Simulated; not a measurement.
Method: DFT PBE, scalar-relativistic, plane waves, PAW. All cells share a 420 eV cutoff and Γ-centred k meshes spaced at most about 0.3 Å⁻¹ (about 0.25 or finer for metals, 2π included). No spin polarisation in the final relaxations.

Temperature and zero-point effects are left out. All come from trial cells, and lower structures may exist.

Problem. Which of these relaxed structures of Mo4W is the lowest in energy?
A.

Space group I4/m (No. 87). a = 7.079 Å, b = 7.079 Å, c = 3.165 Å, α = 90.00°, β = 90.00°, γ = 90.00°
| atom | site | symmetry | x | y | z |
| --- | --- | --- | --- | --- | --- |
| Mo | 8h | m.. | 0.1999 | 0.6002 | 0.0000 |
| W | 2a | 4/m.. | 0.0000 | 0.0000 | 0.0000 |

B.

Space group R-3m:H (No. 166). a = 3.004 Å, b = 3.004 Å, c = 31.263 Å, α = 90.00°, β = 90.00°, γ = 120.00°
```
atom  site  symmetry       x       y       z
  Mo    6c        3m  0.3333  0.6667  0.8664
  Mo    6c        3m  0.6667  0.3333  0.7338
   W    3a       -3m  0.0000  0.0000  0.0000
```

Solution. A. It has Mo and W ordered on bcc sites, space group I4/m (No. 87); the next, B, with Mo and W ordered on fcc sites, space group R-3m (No. 166), lies 0.38 eV/atom higher. Counting all near atoms (those within 1.25 times the shortest distance at each site; a plus sign parts nearer from farther groups), the lowest has Mo 8+6, W 8+6 and the next has Mo 6+6, W 6+6.

These runs have no spin–orbit coupling, which can matter for W. With atoms moved at random, I4/m came back. Other cells relaxed within their symmetry can be saddle points. Some candidate types were left out of the draw beforehand, so a known form may be missing.

Cost: of two of the runs behind this (PBE cell relaxation; inputs of 5 atoms), the shorter took 3.2 min of wall time and the longer 3.9 min, on one thread of Intel Xeon Platinum 8375C (Ice Lake). Launch command: `dft run input.yaml --threads 1 --pin off --max-ram 2560MiB --backend cpu --events-out ev --progress --plain --runs-dir out`. The hosts were shared, and the program was a development build.
